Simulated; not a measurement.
The calculation used DFT PBE, scalar-relativistic, plane waves, PAW. All cells share a 420 eV cutoff and Γ-centred k meshes spaced at most about 0.3 Å⁻¹ (about 0.25 or finer for metals, 2π included). Spin is collinear in cells that carry moments; the others ran without spin or lost their moments.

Each guess is relaxed in cell and atoms at zero pressure, on a coarse mesh first where it starts far from rest and then on a converged one. The steps can't lower the symmetry of the start, but it can rise. Energies are static (0 K, no zero-point motion).

Two unrelaxed guesses for TiIn4:

A.

```xyz
5
Lattice="-3.1997 3.1997 2.9933 3.1997 -3.1997 2.9933 3.1997 3.1997 -2.9933" Properties=species:S:1:pos:R:3 pbc="T T T"
Ti    0.0000    0.0000    2.9933
In    4.6976    0.0000    0.0000
In    1.7019    0.0000    0.0000
In    0.0000    4.6976    0.0000
In    0.0000    1.7019    0.0000
```

B.

```xyz
5
Lattice="5.1154 0.0000 0.0000 0.0000 5.1154 0.0000 0.0000 0.0000 5.1154" Properties=species:S:1:pos:R:3 pbc="T T T"
Ti    2.5577    2.5577    2.5577
In    0.0000    2.5577    2.5577
In    2.5577    0.0000    2.5577
In    2.5577    2.5577    0.0000
In    0.0000    0.0000    0.0000
```

Question: Where do they end, and which end is lower?

Answer: A ends lower, by 0.34 eV/atom. A: I4/mmm at 24.5 Å³/atom → I4/mmm at 25.2 Å³/atom; B: Pm-3m at 26.8 Å³/atom → Pm-3m at 32.2 Å³/atom. Counting all near atoms (those within 1.25 times the shortest distance at each site; a plus sign parts nearer from farther groups; a slash parts the counts of unlike sites), the end of A has Ti 10, In 10 and the end of B has Ti 6, In 2/12+8. End of A. Conventional cell: a = 9.123 Å, c = 3.029 Å. Around Ti lie 8 In at 2.94 Å and 2 Ti at 3.03 Å; In has 2 Ti at 2.94 Å, 2 In at 3.03 Å, 4 In at 3.26 Å and 2 In at 3.56 Å. End of B. Conventional cell: a = 5.442 Å. Ti is surrounded by 6 In at 2.72 Å; In on a site of symmetry 4/mmm has 2 Ti at 2.72 Å and 12 In at 3.85 Å; In on a site of symmetry m-3m has 12 In at 3.85 Å.

Ends held by symmetry can be saddle points. Neither end is the lowest form computed: that has space group Im-3m (No. 229) and lies 13 meV/atom below the better end. Even the lowest of the cells shown lies +0.05 eV/atom against the elements. The magnetic state reached may not be the lowest. Some structure types and database cells were kept out of the candidates from the start, so a known form may be missing.
